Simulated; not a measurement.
## Trial structures of Ga2TeO2: starts and ends

Method: DFT PBE, scalar-relativistic, plane waves, PAW. Settings: cutoff 420 eV, Γ-centred meshes spaced at most about 0.3 Å⁻¹, and about 0.25 Å⁻¹ or finer for metals (2π included), Gaussian smearing. No spin polarisation in the final relaxations.

Each guess was relaxed in cell and atoms at zero pressure, within the symmetry of its start. Temperature and zero-point effects are left out. Coordination counts O or Te atoms around Ga (for each partner element, those within 1.25 times its shortest distance or 1.15 times the sum of covalent radii, where it is the nearest in units of that sum or under 1.3; a plus sign parts groups by distance over the sum of covalent radii; the shortest distance is added where it exceeds 1.18 times the sum of covalent radii).

| guess | made from | start group | V start (Å³/atom) | end group | V end (Å³/atom) | coordination at the end | gap on mesh (eV) | E over the lowest end (meV/atom) |
| --- | --- | --- | --- | --- | --- | --- | --- | --- |
| 1 | Li2TiN2 type | P-3m1 | 14.5 | P-3m1 | 17.1 | Ga 3 from 3.4 Å | 0 | 667 |
| 2 | Pr2Ni2I type | P6_3/mmc | 18.1 | P6_3/mmc | 18.1 | Ga 3+3 | 0 | 0 |
| 3 | random cell | I4/mmm | 19.8 | I4/mmm | 27.0 | Ga 2 | 0 | 608 |
| 4 | random cell | P4/mmm | 19.3 | ? | ? | ? | ? | ? |
| 5 | BaMg2Si2 type | I4/mmm | 21.2 | I4/mmm | 16.0 | Ga 4+4+1 | 0 | 32 |
| 6 | TmGe2Ru2 type | I4/mmm | 17.5 | I4/mmm | 17.6 | Ga 4+4 | 0 | 339 |

Guess 4 as it starts:

Space group P4/mmm (No. 123). a = 4.355 Å, b = 4.355 Å, c = 5.098 Å, α = 90.00°, β = 90.00°, γ = 90.00°
| atom | site | symmetry | x | y | z |
| --- | --- | --- | --- | --- | --- |
| Ga | 2h | 4mm | 0.5000 | 0.5000 | 0.3349 |
| Te | 1c | 4/mmm | 0.5000 | 0.5000 | 0.0000 |
| O | 2e | mmm. | 0.5000 | 0.0000 | 0.5000 |

**Question.** Fill in the missing row: what does this guess relax into, and where does it rank?

**Answer.** It ends in space group P4/mmm (No. 123), with a = 3.474 Å, c = 8.109 Å, 19.6 Å³/atom and no gap. It lies 0.51 eV/atom over the lowest end, above guess 6 and below guess 3. Counting O or Te atoms around Ga, this end has Ga 5 and the lowest (guess 2) has Ga 3+3.

```cif
data_structure
_symmetry_space_group_name_H-M 'P4/mmm'
_symmetry_Int_Tables_number 123
_cell_length_a 3.4744
_cell_length_b 3.4744
_cell_length_c 8.1093
_cell_angle_alpha 90.000
_cell_angle_beta 90.000
_cell_angle_gamma 90.000
_cell_volume 97.89
loop_
_atom_site_label
_atom_site_type_symbol
_atom_site_symmetry_multiplicity
_atom_site_Wyckoff_symbol
_atom_site_fract_x
_atom_site_fract_y
_atom_site_fract_z
_atom_site_occupancy
Ga1 Ga 2 h 0.50000 0.50000 0.35042 1
Te1 Te 1 c 0.50000 0.50000 0.00000 1
O1 O 2 e 0.50000 0.00000 0.50000 1
```

Energies over the elements count from the elements' standard structures at the same level (O₂ as a molecule), with no fitted energy shifts.

**Question.** Is the lowest end bound against the elements?

**Answer.** Yes: its formation energy is −0.88 eV/atom. A negative formation energy is needed for stability but isn't enough: competing phases decide.

No dispersion correction is applied, so the spacing and binding between layers, chains or molecules are poorly described (P6_3/mmc, I4/mmm at 16.0 Å³/atom, I4/mmm at 17.6 Å³/atom, I4/mmm at 27.0 Å³/atom), and this can change margins and order among such cells. These runs have no spin–orbit coupling, which can matter for Te. The zero gap of P-3m1 may come from the functional, which often closes small gaps, or the cell may be a true semimetal. The reference form of Te is held partly by dispersion forces, which this level lacks. Cells relaxed within their symmetry can be saddle points. A lower structure may well exist outside this small set. Some types were kept out of the candidates beforehand, so the set may lack a known form.

Run times: 6 of the runs behind this (PBE cell relaxation; inputs of 5 to 10 atoms) took 76 s to 3.6 min of wall time each (median 2.8 min), on one thread of Arm Neoverse V2. Launch command: `dft run input.yaml --threads 1 --pin off --max-ram 2560MiB --backend cpu --events-out ev --progress --plain --runs-dir out`. The hosts were shared, so the times are rough. The program was a development build.
